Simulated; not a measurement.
A relaxed cell of Si is given with its symmetry left out. The cell was found from a structure generator's guess, not taken from experiment.

These are results of DFT PBE, scalar-relativistic, plane waves, PAW, not measurements. Cutoff 420 eV, Γ-centred mesh, Gaussian smearing, no spin polarisation.

```
Si
1.0
     3.61471    0.00000    0.00000
    -1.80735    3.13043    0.00000
     0.00000    0.00000    9.92191
Si
6
Direct
  0.00000 0.00000 0.50000
  0.00000 0.00000 0.00000
  0.66667 0.33333 0.36834
  0.33333 0.66667 0.63166
  0.33333 0.66667 0.86834
  0.66667 0.33333 0.13166
```

Energies count from the standard state of Si at the same level.

Q: What space group does it have?

A: P6_3/mmc (No. 194). Conventional cell: a = 3.615 Å, c = 9.922 Å. Around Si on a site of symmetry -3m lie 6 Si at 2.46 Å; Si on a site of symmetry 3m is surrounded by 4 Si at 2.35–2.46 Å.

Q: How far does it lie from the standard state of Si?

A: +0.41 eV/atom. It lies above the standard state, so it could only be metastable.

Q: Is it a metal?

A: Yes, bands cross the Fermi level on the 12×12×4 mesh.

Q: From what recipe could a structure generator have reached it?

A: One such recipe: 4-, 6-connected net of one element (P6_3/mmc, No. 194). Other recipes can lead to the same cell.

The last run used a 12×12×4 mesh (in the run's order of axes) for its 6-atom cell and Gaussian smearing of 0.10 eV. A structure relaxed within its symmetry needn't be a true minimum. Another cell of Si relaxed alike, in P6_3/mmc, lies 82 meV/atom lower, so this cell isn't the stable form at this level.

Wall time of the runs with 6 atoms in the input, where recorded: PBE single point, 1.6 s; PBE cell relaxation (3 runs), 13 to 47 s each. They ran on one thread of Arm Neoverse V1 or Arm Neoverse V2. Launch command: `dft run input.yaml --threads 1 --pin off --max-ram 2048MiB --backend cpu --events-out ev --progress --plain --runs-dir out`. The times give a sense of scale, and aren't a controlled comparison. The hosts were shared, and the program was a development build.
